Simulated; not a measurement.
**Two states of EuCuF$_{2}$**

```yaml
crystal:
  lattice:
    - [4.43112, -0.05255, 0.06836]
    - [2.28621, -6.19918, 0.05002]
    - [-0.08478, 0.01461, -5.74818]
  atoms:
    - { symbol: Eu, position: [0.30297, 0.40742, 0.75484] }
    - { symbol: Eu, position: [0.70503, 0.59961, 0.25194] }
    - { symbol: Cu, position: [0.99058, 0.00020, 0.74449] }
    - { symbol: Cu, position: [0.01538, 0.99850, 0.23474] }
    - { symbol: F, position: [0.09753, 0.78718, 0.99050] }
    - { symbol: F, position: [0.88320, 0.21135, 0.49028] }
    - { symbol: F, position: [0.89373, 0.21369, 0.00824] }
    - { symbol: F, position: [0.09825, 0.79461, 0.49891] }
```

Single point with PBE. Cutoff 420 eV, PAW datasets, 4×3×3 (shifted by 0, 0.5, 0.5 steps) k mesh, cold filling (width 0.1752 eV).

State A: Eu1 up, Eu2 up (collinear spin). State B: Eu1 up, Eu2 down (collinear spin).

**Question.** Which state is lower, and how do they differ?

**Answer.** State A is lower by 28.2 meV an atom at zero smearing.

| state | free energy (meV/atom) | largest moment in a small sphere (μB) | net moment (μB/cell) | gap on mesh (eV) | pressure (GPa) | largest force (eV/Å) |
| --- | --- | --- | --- | --- | --- | --- |
| A | 0.0 | 6.91 | 15.23 | metal | 6.2 | 2.72 |
| B | 27.9 | 6.89 | 0.96 | metal | 6.4 | 2.76 |

Origin: a cell with some sites substituted, so it need not be a known compound. Caveats: semilocal functionals often miss the gap of such magnets; the k mesh is coarse if the cell is a metal; atoms or cell far from equilibrium; wide smearing; f shells without a U or exact exchange are poorly placed.

Cost: of two timed runs behind this (inputs of 8 atoms), the shorter took 98 s of wall time and the longer 1.9 min, on one thread (processor not recorded). The program was a development build.
